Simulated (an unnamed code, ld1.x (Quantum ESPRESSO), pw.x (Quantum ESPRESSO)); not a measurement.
**lithium (Li): does the TM potential hold in the solid?**

| Property | Result |
| --- | --- |
| Element | lithium (Li) |
| Generator | ld1.x (Quantum ESPRESSO) 7.5 |
| Type | norm-conserving Troullier–Martins (Kleinman–Bylander form) |
| Functional | PBE |
| Relativity | scalar-relativistic |
| Frozen core | [He] |
| Valence charge | 1 |
| Reference configuration | 2s0.5 2p0 (charge +0.5) |
| Partial waves | 2p (bound, empty): rc 4.20 bohr; 3d channel at 0.4 Ry: rc 3.75 bohr; 2s (bound): rc 2.70 bohr |
| Local potential | the s channel |
| Core correction | none |

Crystal test: bcc Li in pw.x 7.5, no spin, 13³ k-points, Fermi–Dirac smearing 0.01 Ry, cutoffs 35/140 Ry. The reference is all-electron LAPW (unnamed code) with the same functional, mesh and smearing; V0 and B0 come from Birch–Murnaghan fits to the pressures at five volumes. Errors are pseudo minus all-electron; Δ is the rms difference of the E(V) curves that follow from these fits, minima aligned, over ±6 % about the mean V0. Mesh and smearing are coarse, so the numbers serve the comparison and aren't converged zero-temperature values; the lattice is a test structure that the element need not adopt.

```tsv
V (Å³/atom)	P all-electron (GPa)	P pseudo (GPa)
19.352	0.71	-0.78
19.862	0.30	-1.05
20.371	-0.05	-1.29
20.880	-0.38	-1.51
21.390	-0.67	-1.70
```

All-electron: a0 = 3.436 Å (V0 = 20.29 Å³/atom), B0 = 13.8 GPa.

Pseudopotential: mean pressure error (GPa): -1.25. The pressure does not cross zero within the volumes sampled, so no fit is given. The largest radius (4.20 bohr) exceeds half the bond length (2.82 bohr), so the spheres overlap, which is one possible source of error among others. This is a poor potential for the solid. The atomic tests give no hint of an error of this size, and its cause was not traced.

Question: At the middle volume, how do free energy and pressure move when the wave cutoff is lowered (ecutrho kept at four times it)?

Answer:

| cutoff (Ry) | shift of F (meV/atom) | shift of P (GPa) |
| --- | --- | --- |
| 16 | +0.4 | -0.01 |
| 21 | +0.1 | +0.00 |
| 28 | +0.1 | -0.00 |

Input at the middle volume:

```
&control
  calculation='scf', prefix='x', pseudo_dir='./', outdir='./tmp', tstress=.true., disk_io='none'
/
&system
  ibrav=0, nat=1, ntyp=1, ecutwfc=35, ecutrho=140, nbnd=7,
  occupations='smearing', smearing='fd', degauss=0.01
/
&electrons
  conv_thr=1e-09, mixing_beta=0.4, electron_maxstep=70
/
ATOMIC_SPECIES
Li 1.0 Li.UPF
CELL_PARAMETERS angstrom
  -1.72048458 1.72048458 1.72048458
  1.72048458 -1.72048458 1.72048458
  1.72048458 1.72048458 -1.72048458
ATOMIC_POSITIONS crystal
Li 0.0000 0.0000 0.0000
K_POINTS automatic
13 13 13 0 0 0
```

```bash
pw.x < Li.scf.in > Li.scf.out
```

Lines of the output:

```
Message from routine setup:
     using ibrav=0 with symmetry is DISCOURAGED, use correct ibrav instead
     lattice parameter (alat)  =       5.6313  a.u.
     unit-cell volume          =     137.4703 (a.u.)^3
     number of electrons       =         1.00
     number of Kohn-Sham states=            7
     kinetic-energy cutoff     =      35.0000  Ry
     charge density cutoff     =     140.0000  Ry
     scf convergence threshold =      1.0E-09
     Exchange-correlation= PBE
     number of k points=    84  Fermi-Dirac smearing, width (Ry)=  0.0100
     iteration #  1     ecut=    35.00 Ry     beta= 0.40
     total energy              =      -0.52719730 Ry
     estimated scf accuracy    <       0.00026989 Ry
     iteration #  2     ecut=    35.00 Ry     beta= 0.40
     total energy              =      -0.52747302 Ry
     estimated scf accuracy    <       0.00010217 Ry
     iteration #  3     ecut=    35.00 Ry     beta= 0.40
     total energy              =      -0.52750070 Ry
     estimated scf accuracy    <       0.00000012 Ry
     iteration #  4     ecut=    35.00 Ry     beta= 0.40
     total energy              =      -0.52750124 Ry
     estimated scf accuracy    <       0.00000010 Ry
     iteration #  5     ecut=    35.00 Ry     beta= 0.40
     total energy              =      -0.52750138 Ry
     estimated scf accuracy    <       0.00000001 Ry
     iteration #  6     ecut=    35.00 Ry     beta= 0.40
     total energy              =      -0.52750139 Ry
     estimated scf accuracy    <          2.2E-09 Ry
     iteration #  7     ecut=    35.00 Ry     beta= 0.40
     the Fermi energy is     0.3727 ev
!    total energy              =      -0.52750139 Ry
     estimated scf accuracy    <          1.8E-10 Ry
     smearing contrib. (-TS)   =      -0.00216398 Ry
     The total energy is F=E-TS. E is the sum of the following terms:
     one-electron contribution =       0.39334127 Ry
     hartree contribution      =       0.00105589 Ry
     xc contribution           =      -0.36006677 Ry
     ewald contribution        =      -0.55966780 Ry
     convergence has been achieved in   7 iterations
          total   stress  (Ry/bohr**3)                   (kbar)     P=      -12.88
     Message from routine punch:
     Nothing written, as per user request (disk_io='none')
```

The run at the middle volume (84 k-points, 7 iterations) took about 4 s on one core of a shared host (Neoverse-V1, 32 threads, 247 GiB, load 14).
